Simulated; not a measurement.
Z2 indices of MgTe — the program, plane waves and PAW

Space group P6_3mc (No. 186), 4 atoms in the cell of the first input below: a = 4.532 Å, b = 4.532 Å, c = 7.422 Å, α = 90.00°, β = 90.00°, γ = 120.00°.

The volume is a measured one, shape and positions are a prototype's, taken without relaxation (pressure 1.6 GPa with this functional, without spin–orbit coupling). Functional: PBE.

Input:

```yaml
crystal:
  lattice:
    - [4.5317478163, 0.0, 0.0]
    - [-2.2658739082, 3.9246087325, 0.0]
    - [0.0, 0.0, 7.4219566154]
  atoms:
    - { symbol: Mg, position: [0.6666666667, 0.3333333333, 0.0] }
    - { symbol: Mg, position: [0.3333333333, 0.6666666667, 0.5] }
    - { symbol: Te, position: [0.6666666667, 0.3333333333, 0.6252] }
    - { symbol: Te, position: [0.3333333333, 0.6666666667, 0.1252] }
basis:
  ecutwfc: 420
  ecutrho_ratio: 4
kpoints:
  mp_grid: { grid: [6, 6, 4] }
hamiltonian:
  xc: pbe
scf:
  occupations: { method: gaussian, width: 0.05 }
output:
  forces: true
  stress: true
  eigenvalues: true
  populations: true
  topological_invariants: true
magnetization:
  noncollinear: true
  spin_orbit: true
```

```bash
dft run input.yaml --threads 8 --pin off --max-ram 15360MiB --backend cpu --events-out ev --progress --plain --runs-dir out
```

Time: 58 s on 8 threads of Arm Neoverse V1, with other jobs on the host, peak memory 1.5 GiB.

Without spin–orbit coupling the gap on a 10×10×6 mesh is 2.56 eV. With it, in a separate run (self-consistent on 6×6×4, bands on 12×12×6), a gap of 2.29 eV parts the filled from the empty bands (a gap on a mesh is an upper bound, as the edges may lie between its points, so gaps on unlike meshes don't measure the coupling's effect alone). The indices are those of the lowest 52 bands, and their direct separation from the next band is open. They come from Wilson loops on the time-reversal planes.

Task: The cell is scaled in volume by 0.96 and 1.05 with the atoms carried along. Do the indices change?

Result: No.

```
volume ratio  pressure with spin–orbit coupling (GPa)  smallest direct separation sampled (eV)            at k  separation       Z2
        0.96                                      3.4                                    2.481  0.00 0.00 0.00        open  (0;000)
        1.00                                      1.7                                    2.293  0.00 0.00 0.00        open  (0;000)
        1.05                                     -0.1                                    2.076  0.00 0.00 0.00        open  (0;000)
```

Caveats: Kohn–Sham gaps are too small; Z2 indices don't see topology that rests on crystal symmetry, and an even number of inversions cancels.

MgTe is a topologically trivial insulator at all three volumes, with its smallest sampled direct separation always at Γ. That separation falls from 2.481 to 2.076 eV as the cell expands, yet stays far from the closure that a band inversion would need. The upper valence states are mainly Te 5p, while the conduction minimum at Γ is s-like and cation–anion antibonding. Longer bonds weaken this antibonding interaction and lower the conduction edge relative to the valence edge, which probably accounts for the narrowing.

Spin–orbit coupling splits the Te p states and pushes the valence top upwards, but not nearly enough to reverse the band order. The contrast with HgTe is instructive: there the relativistically stabilised Hg 6s level helps to invert the s-like and p-like states, whereas Mg 3s lies too high. The pressure changes sign just below the largest volume, in line with PBE's usual underbinding, so the trivial result also covers the functional's own equilibrium volume along this scaling path. Uniaxial or shear strain, which would alter the valence-band splitting differently, remains untested.
